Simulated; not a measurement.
Formation energy of zincblende-structured HgP

Level of theory: DFT, PBEsol, scalar-relativistic, no spin polarisation; plane waves to 420 eV with PAW datasets, Γ-centred 10×10×10 mesh, 0.05 eV Gaussian smearing; PAW files: the program's generated set soft_2.

The start was a prototype's sites filled with these elements, not a measured cell.

Symmetry: F-43m, No. 216, cubic system. Conventional cell: a = 5.777 Å, b = 5.777 Å, c = 5.777 Å, α = 90.00°, β = 90.00°, γ = 90.00°. Around Hg (site symmetry -43m) lie 4 P at 2.50 Å. Around P (site symmetry -43m) lie 4 Hg at 2.50 Å. (Neighbours are counted to 15 % beyond the shortest distance.)

The elements were computed in their standard states with the same datasets, cutoff and functional. Total energies depend on the potentials used, so only differences within one code and one set of settings carry meaning.

Energy of the relaxed cell (2 atoms, smearing extrapolated to zero): -14407.274 eV. Elements, in eV/atom: Hg -13668.015, P -740.037.

**Question.** What is the formation energy?

**Answer.** [-14407.274 − (1 × -13668.015 + 1 × -740.037)] / 2 = 0.39 eV/atom, or 38 kJ per mole of atoms.

The value is for 0 K, without zero-point energy. A positive value means that this structure is unstable even against the elements at this level.

The calculation's cell holds 25 valence electrons, an odd number. Without magnetic order each band takes two, so one stays part-filled and the crystal must be a metal.

Spin–orbit coupling, which matters for such heavy elements, is left out. Spin polarisation wasn't tried.

The PBEsol single point behind this (2 atoms in its input) needed 5.5 s on 4 threads (processor not recorded). The program was a development build.
